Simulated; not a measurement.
**LaF3 (BiF3 type): equation of state and elastic constants**

One table from this session's results is given with a row withheld; the runs are named, their logs left out.

Program: an electronic-structure code. Level of theory: DFT PBEsol, scalar-relativistic, plane waves, PAW. These are calculated values, not measurements.

## The starting structure

Symmetry: Fm-3m, No. 225, cubic system. Conventional cell: a = 5.774 Å, b = 5.774 Å, c = 5.774 Å, α = 90.00°, β = 90.00°, γ = 90.00°. La (site symmetry m-3m) has 8 F at 2.50 Å as nearest neighbours. F (site symmetry m-3m) is surrounded by 8 F at 2.50 Å. F (site symmetry -43m) is surrounded by 4 La at 2.50 Å and 4 F at 2.50 Å.

As a file:

```cif
data_structure
_symmetry_space_group_name_H-M 'Fm-3m'
_symmetry_Int_Tables_number 225
_cell_length_a 5.7742
_cell_length_b 5.7742
_cell_length_c 5.7742
_cell_angle_alpha 90.000
_cell_angle_beta 90.000
_cell_angle_gamma 90.000
_cell_volume 192.52
loop_
_atom_site_label
_atom_site_type_symbol
_atom_site_symmetry_multiplicity
_atom_site_Wyckoff_symbol
_atom_site_fract_x
_atom_site_fract_y
_atom_site_fract_z
_atom_site_occupancy
La1 La 4 a 0.00000 0.00000 0.00000 1
F1 F 4 b 0.50000 0.00000 0.00000 1
F2 F 8 c 0.25000 0.75000 0.75000 1
```

This cell comes from an earlier session at PBEsol: 12.032 Å³/atom at -0.03 GPa, on a 10×10×10 mesh.

Volume factors to run: 0.980, 1.020, 0.960, 1.040.

Set-up of the first run:

Input file input.yaml:

```yaml
crystal:
  lattice:
    - [0.0, 2.8677002506, 2.8677002506]
    - [2.8677002506, 0.0, 2.8677002506]
    - [2.8677002506, 2.8677002506, 0.0]
  atoms:
    - { symbol: La, position: [0.0, 0.0, 0.0] }
    - { symbol: F, position: [0.5, 0.5, 0.5] }
    - { symbol: F, position: [0.25, 0.25, 0.25] }
    - { symbol: F, position: [0.75, 0.75, 0.75] }
basis:
  ecutwfc: 420
  ecutrho_ratio: 4
kpoints:
  mp_grid: { grid: [10, 10, 10] }
hamiltonian:
  xc: pbesol
scf:
  occupations: { method: gaussian, width: 0.05 }
output:
  forces: true
  stress: true
  eigenvalues: true
```

Among the steps run: Volume × 0.980; At 1.020 of the relaxed volume; Scaling the volume by 0.960; At 1.040 of the relaxed volume.

One table of the session follows, with a row left open; its other results are not shown here.

It belongs to the step «The fit». 

| volume (Å³/atom) | energy (meV/atom) | pressure (GPa) | gap (eV) |
| --- | --- | --- | --- |
| 11.551 | 8.92 | 6.23 | 5.46 |
| 11.792 | 2.11 | 2.92 | 5.35 |
| 12.032 | 0.00 | -0.03 | 5.24 |
| 12.273 | ? | ? | ? |
| 12.513 | 7.81 | -5.01 | 5.00 |

**Question.** Estimate the row for volume (Å³/atom) = 12.273.

Worked estimate for «energy (meV/atom)». A straight line through the neighbours (12.032, 0.00) and (12.513, 7.81) gives 0.00 + (7.81 − 0.00) × (12.273 − 12.032) / (12.513 − 12.032) = 3.91; a parabola fitted to 3 rows on both sides gives 1.91.

The run gave: energy (meV/atom): 2.04; pressure (GPa): -2.66; gap (eV): 5.12. In «energy (meV/atom)» the line misses by +1.87 and the parabola by -0.13.

Wall times with 4 atoms in the input, where recorded: PBEsol single point (5 runs), 1.6 to 5.8 s each; PBEsol elastic-constant run, 42 s. They ran on 4 threads (processor not recorded). This isn't a like-for-like benchmark. The program was a development build.
